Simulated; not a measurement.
**SrInH₃ (Pm-3m)**

Level of theory: DFT PBE, scalar-relativistic, plane waves, PAW.

Settings: cutoff 420 eV, Γ-centred mesh 8×8×8 on the computed 5-atom cell, Gaussian smearing of 0.02 eV; no spin polarisation.

The structure is relaxed at this level of theory with its symmetry kept, and needn't be the ground state of this composition.

```
CELL_PARAMETERS angstrom
4.66201 0.00000 0.00000
0.00000 4.66201 0.00000
0.00000 0.00000 4.66201
ATOMIC_POSITIONS crystal
Sr 0.50000 0.50000 0.50000
In 0.00000 0.00000 0.00000
H 0.50000 0.50000 0.00000
H 0.50000 0.00000 0.50000
H 0.00000 0.50000 0.50000
```

| Property | Result |
| --- | --- |
| Space group | Pm-3m (No. 221) |
| Volume per atom | 20.27 Å³ |
| Formation energy from the elements' standard states (uncorrected) | +0.060 eV/atom |
| Kohn–Sham band gap | 0.37 eV |
| Orbital (Löwdin) character of the top 1 eV of the valence band | H 1s 66 %, In 5s 18 %, In 5p 10 % |
| Orbital (Löwdin) character of the lowest 1 eV of the conduction band | In 5p 80 %, H 1s 9 %, unprojected 10 % |
| Bader charge by site (e) | Sr (1 in the cell) 1.46, In (1 in the cell) 0.55, H (3 in the cell) -0.67 |

Another cell of SrInH3 relaxed alike, in P4mm, lies 40 meV/atom lower, so this cell isn't the stable form at this level.

The cell was found from a structure generator's guess, not taken from experiment. Kohn–Sham gaps at this level usually fall short of measured ones. Löwdin shares on free-atom orbitals overweight diffuse shells in the empty bands.

Wall time of the runs with 5 atoms in the input, where recorded: PBE single point, 39 s; PBE cell relaxation (2 runs), 10 s to 2.5 min each. They ran on one thread of Arm Neoverse V2. Launch command: `dft run input.yaml --threads 1 --pin off --max-ram 2560MiB --backend cpu --events-out ev --progress --plain --runs-dir out`. This isn't a like-for-like benchmark. The hosts were shared, and the program was a development build.
